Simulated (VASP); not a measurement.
Set up this calculation in VASP 6.6.1, as the native input.

```
Task                   : single point
Functional             : PBE
Potentials or basis    : VASP PAW PBE potentials, release 64 (Ni)
Cutoff                 : 520 eV
k mesh                 : 15 × 15 × 10
Occupations            : gaussian, width 0.1 eV
Spin                   : no spin polarisation
Dipole correction      : no
Further INCAR settings : ALGO = Fast; EDIFF = 1e-07; NBANDS = 28
```

The structure of Ni lies in POSCAR:

```
Ni
1.0
    3.8618826131      0.0000000000      0.0000000000
   -1.9309413065      3.3444884494      0.0000000000
    0.0000000000      0.0000000000      4.3322146309
Ni
4
Direct
    0.0000000000      0.0000000000      0.2500000000
    0.0000000000      0.0000000000      0.7500000000
    0.3333333333      0.6666666667      0.7500000000
    0.6666666667      0.3333333333      0.2500000000
```

The cell was built by a generator and needn't be a form met in nature.

The input as run:

INCAR

```
SYSTEM = Ni
ALGO = Fast
EDIFF = 1E-7
ENCUT = 520
GGA = PE
ISIF = 2
ISMEAR = 0
LASPH = .True.
LCHARG = .False.
LREAL = .False.
LWAVE = .False.
NBANDS = 28
NELM = 100
PREC = Accurate
SIGMA = 0.1
```

KPOINTS

```
k-points
0
Gamma
  15 15 10
  0 0 0
```

Potentials or basis: VASP PAW PBE potentials, release 64 (Ni).

Launch:

```console
$ cat potpaw_PBE.64/Ni/POTCAR > POTCAR
$ mpirun -np 1 vasp_std > vasp.out
```

It gave:

| Item | Value |
| --- | --- |
| Pressure | 0.0 GPa |
| Band gap on the k mesh | none (metal or under the smearing width) |

Caveat: the run has no spin polarisation.

It took 4.2 min on 1 thread of Intel(R) Xeon(R) Platinum 8488C (Sapphire Rapids), with other jobs on the host, peak memory 0.3 GiB.
